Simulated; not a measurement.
## InH under compression and expansion

Space group F-43m (No. 216). a = 5.215 Å, b = 5.215 Å, c = 5.215 Å, α = 90.00°, β = 90.00°, γ = 90.00°
```json
{"atom": "In", "site": "4a", "symmetry": "-43m", "x": "0.0000", "y": "0.0000", "z": "0.0000"}
{"atom": "H", "site": "4d", "symmetry": "-43m", "x": "0.2500", "y": "0.2500", "z": "0.7500"}
```

The runs use the primitive cell with vectors (0.000, 2.607, 2.607), (2.607, 0.000, 2.607), (2.607, 2.607, 0.000) Å, to which the k mesh refers.

It takes space group F-43m (No. 216, cubic). Conventional cell: a = 5.215 Å, b = 5.215 Å, c = 5.215 Å, α = 90.00°, β = 90.00°, γ = 90.00°. Around In (site symmetry -43m) lie 4 H at 2.26 Å. Around H (site symmetry -43m) lie 4 In at 2.26 Å.

The cell was built from the zincblende type and relaxed in the same program, and has space group F-43m; it needn't be a known or the stable phase.

No spin–orbit coupling, which matters for the heavy atoms here.

Levels of theory: DFT, PBE, all-electron LAPW, scalar-relativistic; DFT, PBE, PAW with the program's default frozen-core files, scalar-relativistic.

For LAPW: a Γ-centred 14×14×14 k mesh, Fermi–Dirac smearing of 0.05 eV, basis error target 0.25 meV/atom, no spin polarisation. PAW takes a cutoff of 420 eV at this cell. The runs share mesh, smearing and spin set-up. Plane-wave (PAW) pressures include the program's estimate of the Pulay term.

The cell above is scaled evenly, with fractional coordinates and shape held.

```csv
V/V(cell),V (Å³/atom),"P, LAPW (GPa)","P, PAW (GPa)","free energy over the lowest listed, PAW (meV/atom)"
0.9405,16.669,1.92,1.92,5.9
0.9800,17.369,0.55,0.55,0.6
1.0000,17.724,-0.01,-0.01,0.0
1.0200,18.078,-0.50,-0.50,0.6
1.0600,18.787,-1.30,-1.30,4.6
```

Question: What do Birch–Murnaghan fits to the pressures give?

Answer: LAPW: V0 = 17.72 Å³/atom, B0 = 26 GPa, B0′ = 5.8; PAW: V0 = 17.72 Å³/atom, B0 = 26 GPa, B0′ = 5.8.

PAW's V0 lies 0.00 % from the all-electron value and its B0 0.2 %. Symmetry fixes shape and coordinates here, so this is the relaxed modulus.

Cost: 10 timed runs behind this (inputs of 2 atoms) needed 4.5 to 32 s of wall time each (median 22 s), on one thread (processor not recorded). The program was a development build.
